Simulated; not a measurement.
A free-standing puckered monolayer of P was relaxed with 5 functionals in a PAW code, cell and atoms free, the symmetry of the start kept (meshes: PBE 6×8×1, r2SCAN 6×8×1, PBEsol 6×8×1, LDA 6×8×1, HSE06 4×6×1). (Calculated; spin-unpolarised; the phase may be known or hypothetical.)

The PBE result:
```
P
1.0
     4.62700    0.00000    0.00000
     0.00000    3.30377    0.00000
     0.00000    0.00000   27.81958
P
4
Direct
  0.08892 0.00000 0.37934
  0.41108 0.50000 0.37934
  0.58892 0.50000 0.30363
  0.91108 0.00000 0.30363
```
Two periodic directions, a and b.

The sheet's in-plane cell has a = 4.627 Å, b = 3.304 Å (γ = 90.0°), and its outermost atoms lie 2.11 Å apart along the normal. Around P lie 3 P at 2.23–2.26 Å.

Task: What lattice does LDA give?

Result: a = 4.373 Å, b = 3.271 Å; the area differs by -6.4 % from PBE's. P is surrounded by 3 P at 2.20–2.23 Å.

Task: How does the cell change with r2SCAN?

Result: a = 4.627 Å, b = 3.292 Å; the area differs by -0.3 % from PBE's. P is surrounded by 3 P at 2.21–2.25 Å.

Task: Held at the r2SCAN cell, what mean stress do LDA and PBE find, and does its sign point to their own minimum?

Result: Yes. LDA -1.52 N/m, and its relaxed area is -6.1 % from r2SCAN's; PBE +0.79 N/m, and its relaxed area is +0.4 % from r2SCAN's. Compression counts positive, so a positive stress asks for a larger cell.

Wall times with 4 atoms in the input: LDA single point, 3.8 s; PBE band structure, 4.2 s; LDA relaxation, 12 s; PBEsol relaxation, 13 s; PBE relaxation, 18 s; r2SCAN relaxation, 25 s; HSE06 relaxation, 6.6 min. They ran on 4 threads of Intel Xeon Platinum 8375C (Ice Lake). This isn't a like-for-like benchmark. The hosts were shared, so the times are rough. The program was a development build.
